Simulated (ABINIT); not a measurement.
A run of ABINIT 10.8.3 (patched build) is set up as follows.

run.abi

```
# Pseudopotentials
pp_dirpath "./"
pseudos "Nd.GGA_PBE-JTH.xml, N.GGA_PBE-JTH.xml"

# Structure
acell 3*1.0 Angstrom
rprim
     3.3862792200     0.0000000000     0.0000000000
    -1.6931396100     2.9326038300     0.0000000000
     0.0000000000     0.0000000000     3.3048407500
ntypat 2
znucl 60 7
natom 2
typat 1 2
xred
     0.0000000000     0.0000000000     0.0000000000
     0.6666666667     0.3333333333     0.5000000000

# Plane-wave basis
ecut 25.0
pawecutdg 47.0

# k points
kptopt 1
ngkpt 6 6 6
nshiftk 1
shiftk 0.0 0.0 0.0

# Exchange and correlation
ixc -116133

# Bands and occupations
nband 18
occopt 7
tsmear 0.00183747

# Spin
nsppol 2
spinat
     0.0000000000     0.0000000000     3.0000000000
     0.0000000000     0.0000000000     0.0000000000

# DFT+U
usepawu 1
lpawu 3 -1
upawu 3.0 0.0 eV
jpawu 0.0 0.0 eV

# SCF cycle
nstep 100
tolvrs 1.0e-9

# Output
iomode 3
prtwf 0
prtden 0
prteig 0
prtebands 0
enunit 1
```

Potentials or basis: JTH PAW PBE v2.0.

The run is started by

```console
$ abinit run.abi > log 2>&1
```

(1) Predict the site moments.

(2) Estimate the net moment.

Answers

(1) Nd +3.05; N -0.12 μB.

(2) 2.99 μB per cell.

Caveat: the magnetic or orbital state may not be the lowest.

The PBEsol+U single point behind this (2 atoms in its input) needed 2 min of wall time on one thread of Arm Neoverse V2. The host was shared with other jobs, which can slow a run.
